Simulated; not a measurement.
**CdHBrO, settings compared**

Launch command:

```bash
dft run input.yaml --threads 1 --pin off --max-ram 2560MiB --backend cpu --events-out ev --progress --plain --runs-dir out
```

Input:

```yaml
crystal:
  lattice:
    - [1.88418, 3.263493, 0.0]
    - [-1.88418, 3.263493, 0.0]
    - [0.0, 0.0, 10.57406]
  atoms:
    - { symbol: Cd, position: [0.3333, 0.3334, 0.0] }
    - { symbol: Cd, position: [0.6666, 0.6667, 0.5] }
    - { symbol: Br, position: [0.3333, 0.3334, 0.337] }
    - { symbol: Br, position: [0.6666, 0.6667, 0.837] }
    - { symbol: O, position: [0.0, 0.0, 0.1] }
    - { symbol: O, position: [0.0, 0.0, 0.6] }
    - { symbol: H, position: [0.0, 0.0, 0.0] }
    - { symbol: H, position: [0.0, 0.0, 0.5] }
  symmetry: { tolerance: 0.0003 }
kpoints:
  mp_grid: { grid: [6, 6, 2], shift: [0, 0, 0] }
magnetization:
  spin_polarized: false
scf:
  occupations: { method: methfessel_paxton, width: 0.1781 }
hamiltonian:
  pseudopotentials: { kind: paw }
  xc: pbe
basis:
  ecutwfc: 420
output:
  forces: true
  stress: true
  eigenvalues: true
  write_density: true
  write_potential: true
  elf: true
  volumetric_format: npy
```

Origin of the cell: a known structure type with other elements, at an estimated volume, so it need not be a known compound.

Output of this run (shortened):

```
SCF iter   1: F=—  HF=-23242.102907 eV  Δρ=1.54e-3  dr2=2.03e-3
SCF iter   2: F=—  HF=-23242.103240 eV  S|Δr|=    0.00e0  Δρ=1.01e-3  dr2=8.74e-4
SCF iter   3: F=—  HF=-23242.103463 eV  S|Δr|=    0.00e0  Δρ=5.05e-4  dr2=2.17e-4
SCF iter   4: F=—  HF=-23242.103565 eV  S|Δr|=    0.00e0  Δρ=9.56e-5  dr2=2.72e-5
SCF iter   5: F=—  HF=-23242.103571 eV  S|Δr|=    0.00e0  Δρ=7.37e-5  dr2=9.27e-6
SCF iter   6: F=—  HF=-23242.103572 eV  S|Δr|=    0.00e0  Δρ=1.22e-5  dr2=2.30e-7
SCF iter   7: F=-23242.103572 eV  HF=-23242.103572 eV  S|Δr|=    0.00e0  Δρ=3.25e-6  dr2=1.03e-8
SCF 1 converged in 7 iterations: F = -23242.103572 eV  dr2 = 1.03e-8
SCF converged after 7 iterations
Stability not checked: this state was not tested for a lower state beside it, because cold or Methfessel-Paxton smearing, or corrected tetrahedra, fill the levels in a way that the test cannot read (fill_not_monotonic; […]
Free energy (F): -23242.103572 eV
Harris-Foulkes:  -23242.103572 eV  (|F-HF|=2.24e-8)
Internal energy: -23242.103572 eV  (E = F + TS)
E sigma→0 (E₀):  -23242.103572 eV
Fermi energy:    6.433747 eV
--- Per-component energies (eV) ---
  E_band       = -1083.760564
  E_kinetic    = 1651.959075
  E_local      = -9690.043941  (includes V_loc(G=0)·N_el)
  E_nonlocal   = 310.538811
  E_hartree    = 4342.133897
  E_xc         = -1046.293302
  E_vxc        = -859.693387  (∫ρ·V_xc dr)
  E_paw        = -12979.644610  (= ΣΔE_a)
  E_vpaw       = -1180.792172  (= ΣTr[D̂ρ^β])
  E_aug_tail   = 0.002370  (compensation charges beyond the density's cutoff)
  E_ewald      = -5830.755873
  E_smearing   = 0.000000  (= −TS)
  Σ components = -23242.103572   (vs F -23242.103572, Δ=0.00e0)
--- Forces (eV/Å), atoms counted from 1 ---
  atom   1  Cd    -0.000000    -0.000000     1.084874
  atom   2  Cd     0.000000     0.000000     1.084874
  atom   3  Br     0.000000     0.000000     0.094830
  atom   4  Br    -0.000000    -0.000000     0.094830
  atom   5  O      0.000000     0.000000    -3.451757
  atom   6  O     -0.000000    -0.000000    -3.451757
  atom   7  H     -0.000000    -0.000000     2.272024
  atom   8  H      0.000000     0.000000     2.272024
  max |Σ_I F_I| component: 5.88e-5 eV/Å
--- Stress (GPa, compression-positive) ---
        7.180149      -0.000000       0.000000
       -0.000000       7.180149       0.000000
        0.000000       0.000000      -5.802042
  P = ⅓ Tr σ = 2.8528 GPa (28.528 kbar)
```

The same input was run again with these changes:

1. `scf.n_extra_bands` default → 4
2. `basis.xc_grid` default → 1; `crystal.symmetry` { tolerance: 0.0003 } → { detect: false }
3. `basis.xc_grid` default → 2
4. `hamiltonian.xc` pbe → pbesol

```tsv
run	end	SCF iterations	P (GPa)	max force component (eV/Å)	moment (μB)	ΔE(σ→0) (meV/atom)
base	converged	7	2.85	3.452	–	0
1	converged	7	2.85	3.452	–	0.00
2	converged	7	2.85	3.452	–	-0.01
3	converged	7	2.85	3.452	–	0.00
4	converged	8	-0.51	3.432	–	–
```

Energies are compared only where functional, datasets, charge and starting cell are the same.

Caveats of the base run: wide smearing.

Time of the base run: 3.8 s on 1 thread of Intel(R) Xeon(R) 6975P-C (Granite Rapids) (shared host), peak memory 0.43 GiB, from the program's own first density.
